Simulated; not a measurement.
# ZnGeAs2: the cost of one run

Method: DFT, plane waves, PAW, no spin polarisation.

**1. Starting point**

The cell holds 4 atoms (As2GeZn): a = 6.906 Å, b = 6.906 Å, c = 6.906 Å, α = 33.87°, β = 33.87°, γ = 33.87°.

As a file:

```xyz
4
Lattice="2.0114 1.1613 6.5033 -2.0114 1.1613 6.5033 0.0000 -2.3226 6.5033" Properties=species:S:1:pos:R:3 pbc="T T T"
Zn    2.0114    1.1613    6.6653
Ge    0.0000    0.0000    9.6159
As    0.0000    0.0000    7.2330
As    0.0000    0.0000   17.1314
```

**2. Run 1: r2SCAN**

The input, input.yaml:

```yaml
crystal:
  lattice:
    - [2.0113925591, 1.1612780354, 6.5032812309]
    - [-2.0113925591, 1.1612780354, 6.5032812309]
    - [0.0, -2.3225560709, 6.5032812309]
  atoms:
    - { symbol: Zn, position: [1.0083023604, 0.0083023604, 0.0083023604] }
    - { symbol: Ge, position: [0.4928724512, 0.4928724512, 0.4928724512] }
    - { symbol: As, position: [0.3707354397, 0.3707354397, 0.3707354397] }
    - { symbol: As, position: [0.8780897488, 0.8780897488, 0.8780897488] }
kpoints:
  mp_grid: { grid: [4, 4, 4] }
hamiltonian:
  xc: r2scan
scf:
  occupations: { method: fermi_dirac, width: 0.19 }
md:
  ensemble: npt_langevin
  temperature: 2200
  timestep: 1.0
  n_steps: 30
  initial_velocities: maxwell_boltzmann
  seed: 1001
```

Run with:

```bash
$ dft run input.yaml --threads 4 --pin off --max-ram 3686MiB --backend cpu --events-out ev --progress --plain --runs-dir out
```

**Question.** How long does this run take on 4 threads of Arm Neoverse N1, shared host, and how much memory does it need?

About 5.6 min, with a peak of 0.71 GiB.
